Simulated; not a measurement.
## A series in volume per atom on SnO2

Equation of state of a cubic crystal from periodic Kohn-Sham density functional theory without spin; pressure corrected for the finite basis. The results are calculated, by a development build.

Cell of the first row (space group Fm-3m, No. 225):
```
SnO2
1.0
      0.0000     2.5010     2.5010
      2.5010     0.0000     2.5010
      2.5010     2.5010     0.0000
Sn O
1 2
Direct
  0.00000 0.00000 0.00000
  0.25000 0.25000 0.25000
  0.75000 0.75000 0.75000
```

Settings of every row: formula SnO2; structure type fluorite; functional r2SCAN; spin treatment none; k mesh 12x12x12; occupation method fermi-dirac; occupation width 0.1 eV; wave cutoff 1050 eV; datasets hand-made PAW; density cutoff ratio 5; xc grid level 2.

Limits: a cubic model structure, not a phase known at ambient conditions; the SCF threshold is loose for a stress in some rows.

```csv
row,volume per atom (Å³),pressure (GPa),energy above lowest point (meV/atom)
1,10.429,9.753,11.82
2,10.769,1.628,0
3,11.109,?,?
4,11.449,-10.781,21.03
5,11.789,-15.476,49.05
```

Question: what pressure and energy above lowest point should row 3 give?

Worked fit of pressure. Take u = (V_r/V)^(2/3) − 1 with V_r = 11.109 Å³ an atom, which is twice the finite (Eulerian) strain; such expansions in the strain, on which the Birch-Murnaghan equation of state is built, carry the rest volume and the bulk modulus. The shown rows have u = 0.04301, 0.02094, -0.0199, -0.03883. Least squares give pressure = −5.1458 + 303.895 × u + 983 × u² GPa; a straight line predicts inner rows, each left out in turn, worse (root mean square 0.95 against 0.055 GPa). The rows lie off it by 0.010, -0.021, 0.023, -0.012 (root mean square 0.017 GPa). The pressure vanishes at u = 0.0161, or V = 10.85 Å³ an atom, and there the bulk modulus at fixed shape and fractions is B = −V dP/dV = (2/3)(1 + u) dP/du = 227 GPa. The withheld row has u = 0, so the fit gives −5.1458 + 303.895 × (0) + 983 × (0)² = -5.146 GPa.

The calculation gave -5.145 GPa. The fit lies 0.001 GPa (0.004 % of the column's range) below it, one unit of the last digit.

Worked fit of energy above lowest point. Take u = (V_r/V)^(2/3) − 1 with V_r = 11.109 Å³ an atom, which is twice the finite (Eulerian) strain; such expansions in the strain, on which the Birch-Murnaghan equation of state is built, carry the rest volume and the bulk modulus. The shown rows have u = 0.04301, 0.02094, -0.0199, -0.03883. Least squares give energy above lowest point = 3.916 − 525.36 × u + 16454.7 × u² meV/atom; a straight line predicts inner rows, each left out in turn, worse (root mean square 16 against 0.34 meV/atom). The rows lie off it by 0.06, -0.13, 0.14, -0.08 (root mean square 0.11 meV/atom). Its lowest point lies at u = 0.0160, or V = 10.85 Å³ an atom, and the curvature there gives the bulk modulus at fixed shape and fractions, B = (4/9)(1 + u)² E″(u)/V = 223 GPa. The withheld row has u = 0, so the fit gives 3.916 − 525.36 × (0) + 16454.7 × (0)² = 3.92 meV/atom.

The calculation gave 3.95 meV/atom. The fit lies 0.03 meV/atom (0.061 % of the column's range) below it; its largest miss of a shown row is 0.14 meV/atom.
